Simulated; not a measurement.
A free-standing Janus 1T monolayer of PtSeTe at its r2SCAN geometry, run at 4 levels of theory. Values at 0 K without nuclear motion; spin polarisation is off, and the phase may be a hypothetical one.

The LDA input:
```yaml
crystal:
  lattice:
    - [3.8502019614, 0.0, 0.0]
    - [-1.9251009807, 3.3343727083, 0.0]
    - [0.0, 0.0, 30.294325408]
  atoms:
    - { symbol: Pt, position: [0.0, 0.0, 0.2982887282] }
    - { symbol: Se, position: [0.3333333333, 0.6666666667, 0.3412686452] }
    - { symbol: Te, position: [0.6666666667, 0.3333333333, 0.2516986502] }
  periodic: [true, true, false]
kpoints:
  mp_grid: { grid: [12, 12, 1] }
  band_path:
    path:
      - [0.0, 0.0, 0.0]
      - [0.5, 0.0, 0.0]
      - [0.3333333333, 0.3333333333, 0.0]
      - [0.270833, 0.270833, 0.0]
      - [0.2, 0.0, 0.0]
    npoints: 1
hamiltonian:
  xc: lda
scf:
  occupations: { method: fixed }
  n_extra_bands: 4
output:
  forces: true
  stress: true
  eigenvalues: true
  write_density: true
  write_potential: true
  elf: true
  volumetric_format: npy
```

Main results, then, where recorded, the levels near the gap in eV from the Fermi energy (columns number the bands from 0), one row a point of the path (Γ, M, K, K–Γ (0.19), Γ–M (0.40)):
```
Crystal: 3 atoms, lattice volume = 388.919 Å³
Symmetry: 6 space group operations
Space group: P3m1 (ITA 156)
```
```
Basis set: ecut = 420 eV, 7589 PW (Γ)
k-points: 19 of 144 (time reversal used)
SCF converged after 9 iterations
Free energy (F): -24456.243749 eV
Fermi energy:    -5.423544 eV
--- Forces (eV/Å), atoms counted from 1 ---
  atom   1  Pt      0.00000      0.00000      0.05171
  atom   2  Se      0.00000      0.00000    -0.55789
  atom   3  Te      0.00000      0.00000      0.50611
--- 2D stress c σ (N/m, compression-positive) ---
       -2.297239       0.000000       0.000000
        0.000000      -2.297239       0.000000
        0.000000       0.000000       0.000000
  P = ½ c Tr σ = -2.2972 N/m
```
```tsv
band_22	band_23	band_24	band_25	band_26	band_27
-0.654	0.000	0.000	2.715	2.715	3.821
-2.337	-1.917	-1.549	1.968	2.361	3.680
-2.345	-1.417	-1.264	0.983	1.701	4.948
-2.244	-1.670	-0.906	0.961	1.853	4.959
-0.704	-0.299	-0.220	1.022	2.308	4.817
```

With LDA the valence top lies at Γ and the conduction bottom at K–Γ (0.19 of the way from K), 0.96 eV higher; the smallest vertical gap, at Γ–M (0.40 of the way from Γ), is 1.24 eV.

**Question.** In the first input these blocks are replaced (the band path and keys that only write files left aside):
```yaml
hamiltonian:
  xc: r2scan
```
What comes out?

**Answer.**
```
Basis set: ecut = 500 eV, 9729 PW (Γ)
k-points: 19 of 144 (time reversal used)
SCF converged after 9 iterations
Free energy (F): -25010.900965 eV
Fermi energy:    -5.445498 eV
--- Forces (eV/Å), atoms counted from 1 ---
  atom   1  Pt      0.00000      0.00000      0.00380
  atom   2  Se      0.00000      0.00000    -0.00145
  atom   3  Te      0.00000      0.00000    -0.00236
--- 2D stress c σ (N/m, compression-positive) ---
       -0.004496       0.000000       0.000000
        0.000000      -0.004496       0.000000
        0.000000       0.000000       0.000000
  P = ½ c Tr σ = -0.0045 N/m
```
```tsv
band_22	band_23	band_24	band_25	band_26	band_27
-0.598	0.000	0.000	2.908	2.908	4.457
-2.439	-1.982	-1.578	2.190	2.551	4.133
-2.400	-1.528	-1.351	1.169	1.936	5.406
-2.317	-1.771	-0.967	1.160	2.082	5.417
-0.746	-0.324	-0.209	1.284	2.501	5.307
```
r2SCAN gives an indirect gap of 1.16 eV, from Γ to K–Γ (0.19 of the way from K); the least direct gap is 1.49 eV at Γ–M (0.40 of the way from Γ). The mean stress is close to zero (0.00 N/m).

**Question.** Another run on the same cell gave
```
Basis set: ecut = 420 eV, 7589 PW (Γ)
k-points: 7 of 36 (time reversal used)
hybrid outer 1: dexx = +1.539e-2 eV, tail = 1.47e-4 eV
hybrid outer 2: dexx = +2.899e-6 eV, tail = 6.81e-8 eV, Δε = 3.51e-3 eV, ΔF = 4.92e-3 eV/Å
hybrid outer 3: dexx = +1.765e-9 eV, tail = 3.21e-9 eV, Δε = 1.21e-4 eV, ΔF = 4.44e-4 eV/Å
hybrid outer 4: dexx = +7.708e-11 eV, tail = 1.25e-10 eV, Δε = 2.30e-5 eV, ΔF = 5.70e-5 eV/Å
hybrid SCF converged: 4 outer / 18 inner (+6 warm-up)
Free energy (F): -24981.329733 eV
Fermi energy:    -5.592360 eV
--- Forces (eV/Å), atoms counted from 1 ---
  atom   1  Pt      0.00000      0.00000      0.05345
  atom   2  Se      0.00000      0.00000    -0.30050
  atom   3  Te      0.00000      0.00000      0.24699
--- 2D stress c σ (N/m, compression-positive) ---
       -0.959495       0.000000       0.000000
        0.000000      -0.959495       0.000000
        0.000000       0.000000       0.000000
  P = ½ c Tr σ = -0.9595 N/m
```
```tsv
band_22	band_23	band_24	band_25	band_26	band_27
-0.662	0.000	0.000	3.312	3.312	4.447
-2.877	-2.156	-1.738	2.596	2.977	4.510
-2.631	-1.916	-1.771	1.511	2.331	5.860
-2.635	-2.147	-1.259	1.483	2.497	5.866
-0.987	-0.430	-0.262	1.565	2.918	5.200
```
Which level of theory and mesh gave it?

**Answer.** It is HSE06, judged by the exchange loop and the size of the gap (a near hybrid could fit too), on 6×6×1; the blocks that differ from the first input, but for the band path:
```yaml
kpoints:
  mp_grid: { grid: [6, 6, 1] }
hamiltonian:
  xc: hse06
```
With HSE06 the valence top lies at Γ and the conduction bottom at K–Γ (0.19 of the way from K), 1.48 eV higher; the smallest vertical gap, at Γ–M (0.40 of the way from Γ), is 1.83 eV. The mean in-plane stress at these positions is -1.0 N/m, compression counted positive. The stress of a hybrid is loosely converged here.

PBE0. Against the first input these blocks differ (the band path and keys that only write files left aside):
```yaml
kpoints:
  mp_grid: { grid: [6, 6, 1] }
hamiltonian:
  xc: pbe0
```

```
Basis set: ecut = 420 eV, 7589 PW (Γ)
k-points: 7 of 36 (time reversal used)
Exchange kernel: α = 0.2500, full range, Wigner–Seitz truncation, v(0) = 19749.4578 eV·Å³, q-mesh 6×6×1
hybrid outer 1: dexx = +2.603e-2 eV, tail = 1.90e-4 eV
hybrid outer 2: dexx = +2.762e-6 eV, tail = 9.43e-8 eV, Δε = 3.94e-3 eV, ΔF = 1.18e-2 eV/Å
hybrid outer 3: dexx = +4.425e-9 eV, tail = 8.83e-11 eV, Δε = 1.37e-4 eV, ΔF = 4.13e-4 eV/Å
hybrid SCF converged: 3 outer / 20 inner (+6 warm-up)
Free energy (F): -24977.604599 eV
Fermi energy:    -5.914417 eV
--- Forces (eV/Å), atoms counted from 1 ---
  atom   1  Pt      0.00000      0.00000      0.05019
  atom   2  Se      0.00000      0.00000    -0.29111
  atom   3  Te      0.00000      0.00000      0.24092
--- 2D stress c σ (N/m, compression-positive) ---
       -0.985335       0.000000       0.000000
        0.000000      -0.985335       0.000000
        0.000000       0.000000       0.000000
  P = ½ c Tr σ = -0.9853 N/m
```
```tsv
band_22	band_23	band_24	band_25	band_26	band_27
-0.707	0.000	0.000	3.974	3.974	5.040
-2.961	-2.198	-1.783	3.285	3.659	5.182
-2.677	-1.975	-1.834	2.166	3.002	6.553
-2.696	-2.204	-1.295	2.124	3.176	6.557
-1.029	-0.442	-0.258	2.175	3.580	5.753
```

The PBE0 gap is indirect, 2.12 eV (Γ to K–Γ (0.19 of the way from K)), below the direct gap of 2.43 eV at Γ–M (0.40 of the way from Γ). The mean in-plane stress at these positions is -1.0 N/m, compression counted positive. (The program warns that its thresholds are loose for a hybrid's stress.)

The hybrids run on coarser meshes, which limits their stresses and small splittings of levels.

Totals of different functionals can't be compared.

No spin-orbit coupling is included; it can move band edges with weight on the heavy atoms by tenths of an eV.

The meshes of the hybrids are coarse, so their gaps aren't converged to the digits shown.

For some runs the program warns that the potential is rough where the density is thin, which bears on empty states near the vacuum.

Wall-clock times with 3 atoms in the input: PBE relaxation, 6.2 s on one NVIDIA H100 GPU, with 2 threads; LDA single point, 12 s on 2 threads; r2SCAN relaxation, 13 s on one NVIDIA H100 GPU, with 2 threads; PBE band structure, 13 s on 2 threads; r2SCAN single point, 23 s on 2 threads; HSE06 single point, 34 s on one NVIDIA H100 GPU, with 2 threads; PBE0 single point, 37 s on one NVIDIA H100 GPU, with 2 threads. They ran on 2 threads of AMD EPYC 7R13 (Zen 3), plus one NVIDIA H100 GPU for 4 of the runs. The times give a sense of scale, and aren't a controlled comparison. The hosts were shared with other jobs. The program was a development build.
